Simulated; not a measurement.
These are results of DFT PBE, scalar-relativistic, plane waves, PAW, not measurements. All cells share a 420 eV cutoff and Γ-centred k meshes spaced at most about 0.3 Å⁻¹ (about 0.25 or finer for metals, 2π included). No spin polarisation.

Temperature and zero-point effects are left out.

Question: Order these relaxed structures of Nb5O by energy, lowest first, with the energy over the lowest of them.
A.

Space group P6/mmm (No. 191). a = 4.697 Å, b = 4.697 Å, c = 5.314 Å, α = 90.00°, β = 90.00°, γ = 120.00°
```tsv
atom	site	symmetry	x	y	z
Nb	4h	3m.	0.3333	0.6667	0.2574
Nb	1b	6/mmm	0.0000	0.0000	0.5000
O	1a	6/mmm	0.0000	0.0000	0.0000
```

B.

Space group P-6m2 (No. 187). a = 2.895 Å, b = 2.895 Å, c = 13.439 Å, α = 90.00°, β = 90.00°, γ = 120.00°
```json
{"atom": "Nb", "site": "2g", "symmetry": "3m.", "x": "0.0000", "y": "0.0000", "z": "0.8850"}
{"atom": "Nb", "site": "2i", "symmetry": "3m.", "x": "0.6667", "y": "0.3333", "z": "0.6944"}
{"atom": "Nb", "site": "1b", "symmetry": "-6m2", "x": "0.0000", "y": "0.0000", "z": "0.5000"}
{"atom": "O", "site": "1e", "symmetry": "-6m2", "x": "0.6667", "y": "0.3333", "z": "0.0000"}
```

Answer: B (0 meV/atom), A (815 meV/atom). Counting Nb atoms around O (those within 1.25 times the shortest such distance or 1.15 times the sum of covalent radii; a plus sign parts nearer from farther groups): B has O 6; A has O 2+12. Both come from invented guesses.

A magnetic state wasn't ruled out in cells without spin, among them P-6m2, P6/mmm. Cells relaxed within their symmetry can be saddle points. Some structure types and database cells were kept out of the candidates from the start, so a known form may be missing.
